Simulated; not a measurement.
# Lu, bcc: geometry optimisation

Method: DFT, revPBE, plane waves (420 eV) with PAW, scalar-relativistic. (PAW data from PBE, frozen cores regenerated.)

k-point mesh 11×11×11, Fermi-Dirac smearing 0.1 eV, no spin polarisation. Cell and atoms relax.

Starting structure:

```yaml
crystal:
  lattice:
    - [-1.9464185914, 1.9464185914, 1.9464185914]
    - [1.9464185914, -1.9464185914, 1.9464185914]
    - [1.9464185914, 1.9464185914, -1.9464185914]
  atoms:
    - { symbol: Lu, position: [0.0, 0.0, 0.0] }
hamiltonian:
  xc: revpbe
  pseudopotentials:
    kind: paw
    paw:
      Lu: "pseudopotentials/Lu.paw"
basis:
  ecutwfc: 420
  fft_grid_basis: typed
kpoints:
  mp_grid: { grid: [11, 11, 11], shift: [0, 0, 0] }
magnetization:
  spin_polarized: false
scf:
  occupations: { method: fermi_dirac, width: 0.1 }
relax:
  max_steps: 60
  f_tol: 0.01
  cell: {}
output:
  write_density: true
  write_potential: true
  elf: true
  volumetric_format: npy
```

What cell does the relaxation end in?

Im-3m with a = 3.947 Å; 30.75 Å³ per atom against 29.50 at the start (4.3 %).

How much energy does the relaxation gain?

7.0 meV per atom.

Path of the relaxation (the plane waves are chosen anew near the end, which can shift the energy a little):

| step | E − E(final) (meV/atom) | V (Å³/atom) | P (GPa) | max force (eV/Å) |
| --- | --- | --- | --- | --- |
| 0 | 7.02 | 29.496 | 1.83 | 0.000 |
| 1 | 0.36 | 30.711 | 0.06 | 0.000 |
| 2 | 0.36 | 30.752 | 0.00 | 0.000 |
| 3 | 0.00 | 30.752 | 0.01 | 0.000 |

The revPBE relaxation behind this needed 4.3 s (wall time) on 2 threads of Arm Neoverse V1. The host was shared, so the time is rough. The program was a development build.
